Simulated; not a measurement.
Structure relaxation of SiSb3

Method: DFT PBE, scalar-relativistic, plane waves, PAW. Cutoff 420 eV, Γ-centred k mesh, Gaussian smearing, no spin polarisation in the final step.

The start puts SiSb3 on the ReO3 structure type (Pm-3m, No. 221), with Si in place of Re, Sb in place of O, at a guessed volume.

```xyz
4
Lattice="4.9921 0.0000 0.0000 0.0000 4.9921 0.0000 0.0000 0.0000 4.9921" Properties=species:S:1:pos:R:3 pbc="T T T"
Si    0.0000    0.0000    0.0000
Sb    2.4961    0.0000    0.0000
Sb    0.0000    2.4961    0.0000
Sb    0.0000    0.0000    2.4961
```

Steps on the 4×4×4 mesh (4 atoms). 4 of 4 steps are shown, and the free energy counts from the last. Trial steps that were taken back and renewals of the plane-wave basis can be among the rows.

```json
{"step": "1", "ΔF (meV/atom)": "123.2", "V (Å³/atom)": "31.10", "P (GPa)": "8.48"}
{"step": "2", "ΔF (meV/atom)": "2.0", "V (Å³/atom)": "35.88", "P (GPa)": "0.66"}
{"step": "3", "ΔF (meV/atom)": "0.9", "V (Å³/atom)": "36.34", "P (GPa)": "0.15"}
{"step": "4", "ΔF (meV/atom)": "0.0", "V (Å³/atom)": "36.34", "P (GPa)": "0.16"}
```

A final relaxation ran on a 10×10×10 mesh. The relaxed crystal, Pm-3m (No. 221):

Space group Pm-3m (No. 221). a = 5.292 Å, b = 5.292 Å, c = 5.292 Å, α = 90.00°, β = 90.00°, γ = 90.00°
```tsv
atom	site	symmetry	x	y	z
Si	1a	m-3m	0.0000	0.0000	0.0000
Sb	3d	4/mm.m	0.5000	0.0000	0.0000
```

For SiSb3, the volume per atom is 37.05 Å³ and the density is 4.41 g/cm³. The energy over the elements is 0.81 eV/atom. The gap on the 10×10×10 mesh is 0 eV (a metal).

The zero of energy is the elements' standard structures at the same level; no fitted shifts are applied.

The final run used a 10×10×10 mesh on its 4-atom cell and 0.10 eV smearing. The k mesh leaves about 4 meV/atom of noise in metals. Spin–orbit coupling is left out.

A structure relaxed within its symmetry needn't be a true minimum.

Cost: 3 runs of about 0.65 core-minutes in all, on Intel Xeon 6975P-C (Granite Rapids) (shared hosts).